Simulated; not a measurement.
Two states of MnN

```
CELL_PARAMETERS angstrom
4.17460 2.08730 2.08730
2.08730 4.17460 2.08730
2.08730 2.08730 4.17460
ATOMIC_POSITIONS crystal
Mn 0.00000 0.00000 0.00000
Mn 0.50000 0.50000 0.50000
N 0.25000 0.25000 0.25000
N 0.75000 0.75000 0.75000
```

Level: r2SCAN; 500 eV; 7×7×7 Γ-centred mesh; gaussian occupations (width 0.039 eV); the program, fixed geometry.

State A: Mn1 up, Mn2 down (collinear spin). State B: Mn1 up, Mn2 up (collinear spin).

Task: Compare the two self-consistent states.

Result: State B is lower by 145.6 meV an atom at zero smearing.

```tsv
state	free energy (meV/atom)	largest moment in a small sphere (μB)	net moment (μB/cell)	gap on mesh (eV)	pressure (GPa)	largest force (eV/Å)
A	145.5	3.09	0.00	metal	-0.5	0.00
B	0.0	3.29	7.32	metal	2.7	0.00
```

Origin: a known structure type with other elements, at an estimated volume, so it need not be a known compound. Caveats: semilocal functionals often miss the gap of such magnets; the k mesh is coarse if the cell is a metal.

Cost: two timed runs behind this (inputs of 4 atoms) needed 2.1 min of wall time each, on one thread (processor not recorded). The program was a development build.
